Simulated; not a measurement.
BP in the wurtzite structure, relaxed with r2SCAN. It is hexagonal, P6_3mc (No. 186); conventional cell a = 3.191 Å, c = 5.295 Å, 11.67 Å³ an atom. B is surrounded by 4 P at 1.96–1.98 Å; P is surrounded by 4 B at 1.96–1.98 Å.

```
B P
1.0
     3.19081    0.00000    0.00000
    -1.59541    2.76333    0.00000
     0.00000    0.00000    5.29537
B P
2 2
Cartesian
  0.0000 1.8422 0.0023
  1.5954 0.9211 2.6500
  0.0000 1.8422 1.9835
  1.5954 0.9211 4.6312
```

The questions ask for values computed with a plane-wave code on this geometry. The cell comes from a prototype generator: it can be a known phase or a hypothetical one. Spin polarisation is off.

Given (12×12×6 mesh): r2SCAN gives an indirect gap of 1.19 eV, from Γ to K; the least direct gap is 2.90 eV at Γ.

Task: Estimate the gap with PBE on 12×12×6.

Result: PBE gives an indirect gap of 1.04 eV, from Γ to K; the least direct gap is 2.75 eV at Γ. The gap differs by -0.15 eV from r2SCAN's.

Task: Estimate the gap with r2SCANh on 6×6×4.

Result: With r2SCANh the valence top lies at Γ and the conduction bottom at K, 1.69 eV higher; the smallest vertical gap, at Γ, is 3.48 eV. The gap differs by +0.50 eV from r2SCAN's.

Task: Estimate the gap with DDH-PBE0 on 6×6×4.

Result: With DDH-PBE0 the valence top lies at Γ and the conduction bottom at K, 1.62 eV higher; the smallest vertical gap, at Γ, is 3.43 eV. The share of exact exchange is 0.110. The gap differs by +0.43 eV from r2SCAN's.

Task: How does the gap change from r2SCAN to PBE0 (6×6×4)?

Result: PBE0 gives an indirect gap of 2.39 eV, from Γ to K; the least direct gap is 4.33 eV at Γ. The gap differs by +1.20 eV from r2SCAN's.

Task: What does G0W0@PBE with 345 empty bands, a screening cutoff of 220 eV and a 6×6×4 mesh give?

Result: 1.70 eV (the shift on the mesh added to PBE's least gap). G0W0 moves the gap on the mesh from 1.04 eV (PBE) to 1.70 eV (Γ to K). Renormalisation factors Z lie between 0.74 and 0.81. G0W0 values are finite-basis, finite-mesh values.

Task: Roughly how does the cost of the r2SCANh run (6×6×4) compare with r2SCAN's (12×12×6)?

Result: About 9 times as much (60 core-seconds against 6 core-seconds, on a shared machine).

Task: How strongly does the crystal screen a field with clamped ions (r2SCAN)?

Result: The electronic dielectric tensor ε∞ is 8.50 along x and y, 9.02 along z. Born charges, averaged over directions: B -0.49, P +0.49 e.

Task: Relaxed again with PBEsol, is the cell stable at the zone centre, and where do its optical modes lie?

Result: The zone-centre optical frequencies run from 209 to 808 cm⁻¹, none imaginary (the rest of the zone wasn't tested). With the long-range field the highest mode reaches 814 cm⁻¹. The program warns that the force constants, and all that is formed from them, aren't settled on this k mesh.

The meshes of the hybrids are coarse, so their gaps aren't converged to the digits shown.
